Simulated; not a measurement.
Na2CdGe2S6: ³³S NMR of the central transition

Cell: a measured structure from the Crystallography Open Database (COD), its atoms then relaxed with PBE in this cell.

```
CELL_PARAMETERS angstrom
3.65600 -6.33600 0.00000
3.65600 6.33600 0.00000
-1.77734 0.00000 11.39016
ATOMIC_POSITIONS crystal
Na 0.07363 0.67475 0.71628
Na 0.67475 0.07363 0.21628
Na 0.47342 0.48830 0.35054
Na 0.48830 0.47342 0.85054
Cd 0.56161 0.06258 0.55842
Cd 0.06258 0.56161 0.05842
Ge 0.07395 0.79436 0.33745
Ge 0.79436 0.07395 0.83745
Ge 0.09979 0.14816 0.58501
Ge 0.14816 0.09979 0.08501
S 0.44367 0.33344 0.57636
S 0.33344 0.44367 0.07636
S 0.92989 0.79493 0.50484
S 0.79493 0.92989 0.00484
S 0.94486 0.32116 0.53004
S 0.32116 0.94486 0.03004
S 0.08968 0.09158 0.27697
S 0.09158 0.08968 0.77697
S 0.38946 0.82253 0.36315
S 0.82253 0.38946 0.86315
S 0.82673 0.51350 0.21899
S 0.51350 0.82673 0.71899
```

Sites (sets of like atoms) are named by element and the number of their first atom in this list.

Method: Kohn–Sham DFT, r2SCAN, plane waves and PAW, scalar-relativistic, 500 eV cutoff, Γ-centred 5×5×3 k-points, Fermi–Dirac smearing 0.02 eV.

³³S has I = 3/2 and Q = -69.40 mb (Pyykkö 2018); at 28.2 T its Larmor frequency is ν₀ = 92.3 MHz. Only the quadrupole interaction is simulated: positions count from each site's isotropic chemical shift, and shift anisotropy, dipolar and J coupling are left out.

Q: Simulate the second-order pattern (static powder, Gaussian broadening 70 kHz) of site S21 (1 Ge at 2.20 Å; also 1 Cd at 2.55 Å, 2 Na at 2.83–3.03 Å).

A: The calculation gives C_Q = -24.7 MHz and η = 0.89, so ν_Q = 12.4 MHz and the centre of gravity lies at -2264 ppm (-209 kHz).

(offset (kHz), height): (-1127.9, 0), (-1052.4, 11), (-976.9, 28), (-901.5, 30), (-826.0, 32), (-750.5, 33), (-675.1, 35), (-599.6, 37), (-524.1, 40), (-448.6, 43), (-373.2, 47), (-297.7, 52), (-222.2, 60), (-146.8, 73), (-71.3, 96), (4.2, 100), (79.6, 96), (155.1, 53), (230.6, 34), (306.0, 30), (381.5, 27), (457.0, 25), (532.4, 9), (607.9, 0)

The largest force is 0.3 eV/Å, so the atoms aren't at the calculated equilibrium and relaxing them would move these values.

Hardware: 1 thread of Arm Neoverse V1 (aarch64; 8 cores open to the job, memory cap 3.0 GiB, no GPU), a shared host with a load of 0.4 a core. Wall time 8.7 min, CPU time 8.7 min, peak memory 2.4 GiB.
